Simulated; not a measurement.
Ge2Pt at a changed volume: Electric field gradients

The cell is a structure deposited in the COD, relaxed with PBE at fixed cell and then changed (volume scaled by 0.98, ions relaxed).

Space group Pnnm (No. 58); a = 5.7402, b = 6.1554, c = 2.8944 Å.

| site | Wyckoff | site symmetry | x | y | z |
| --- | --- | --- | --- | --- | --- |
| Ge | 4g | ..m | 0.1651 | 0.6280 | 0.0000 |
| Pt | 2a | ..2/m | 0.0000 | 0.0000 | 0.0000 |

One atom of each set is listed.

All values are calculated (DFT, PBE, plane waves and PAW, scalar-relativistic, 420 eV cutoff, Γ-centred 8×8×16 k-points, Fermi–Dirac smearing 0.05 eV), not measured.

V_zz is the principal component of the electric field gradient with the largest magnitude, η = (V_xx − V_yy)/V_zz and C_Q = eQV_zz/h. ν_Q = 3|C_Q|/[2I(2I − 1)].

⁷³Ge: I = 9/2, Q = -196.0 mb. Nuclear quadrupole moments: year-2017 set (Pyykkö).

Problem. Which values are expected at the nuclei?

Solution. 

| site | atoms | first shell | C_Q (MHz) | η | ν_Q (MHz) |
| --- | --- | --- | --- | --- | --- |
| Ge | 4 | 3 Ge at 2.46–2.89 Å, 3 Pt at 2.48–2.53 Å | -47.3 | 0.55 | 1.97 |

Pt has no stable isotope with a ground-state quadrupole moment in the table, so these sites are left out.

With no gap above 0.1 eV, as in a metal, the gradients converge slowly in k; expect changes of a tenth or more on a denser mesh. Without spin–orbit coupling the gradients at and beside Pt can be off by some per cent, at some sites by more. At this changed cell the PBE pressure is 9 GPa.

Time and hardware: the run behind this (6 atoms in its input) took 35 s of wall time on one thread of AMD EPYC 9R45 (Zen 5), with a peak memory of 1.3 GiB. Command: `dft run input.yaml --threads 1 --pin off --max-ram 3072MiB --backend cpu --events-out ev --progress --plain --runs-dir out`. The host was shared, so the time is rough. The program was a development build.
